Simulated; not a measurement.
This trial cell of Hf₄N was written down by chemical analogy (P-3m1, No. 164). Its size is a guess.

```
CELL_PARAMETERS angstrom
3.15000 0.00000 0.00000
-1.57500 2.72798 0.00000
0.00000 0.00000 9.85000
ATOMIC_POSITIONS crystal
Hf 0.66667 0.33333 0.87500
Hf 0.33333 0.66667 0.12500
Hf 0.66667 0.33333 0.37500
Hf 0.33333 0.66667 0.62500
N 0.00000 0.00000 0.00000
```

The calculation used an electronic-structure code, DFT PBE, scalar-relativistic, plane waves, PAW. Cutoff 420 eV, Gaussian smearing, Γ-centred meshes. Cell and atoms relax first on a coarse mesh, the cell is then made exact in the group found at 0.06 to 0.08 Å, and last on a converged mesh; the steps can't lower the symmetry of their start. No spin polarisation.

A guess keeps its type if space group and coordination stay and the shape of the cell changes little (axis ratios within about 15 %, angles within 6°); the volume may change.

Q: Does it keep its structure type, or change into something else?

A: It keeps its type. The symmetry stays P-3m1 (No. 164). The volume per atom grows by 8.8 %, from 16.9 to 18.4 Å³. The shortest distance goes from 2.20 Å (Hf–N) to 2.27 Å (Hf–N). The ratio c/a of the conventional cell changes by a factor of 1.02. Counting neighbours within 15 % of an atom's shortest distance, the start has Hf 3/12, N 6 and the end Hf 3/12, N 6.

The last run used a 12×12×4 mesh (in the run's order of axes) for its 5-atom cell and Gaussian smearing of 0.10 eV. These runs have no spin–orbit coupling, which can matter for Hf. The cell is a metal run without spin; a magnetic state may lie lower. A structure relaxed within its symmetry needn't be a true minimum. Another cell of the same search, in Cmce, lies 53 meV/atom lower, so this cell isn't the stable form at this level.

In counts of neighbours, a slash parts the counts of unlike sites.

Cost: 3 of the runs behind this (PBE cell relaxation; inputs of 5 to 10 atoms) took 7.5 s to 2.1 min of wall time each, on one thread of AMD EPYC 9R45 (Zen 5). Launch command: `dft run input.yaml --threads 1 --pin off --max-ram 2560MiB --backend cpu --events-out ev --progress --plain --runs-dir out`. The hosts were shared with other jobs. The program was a development build.
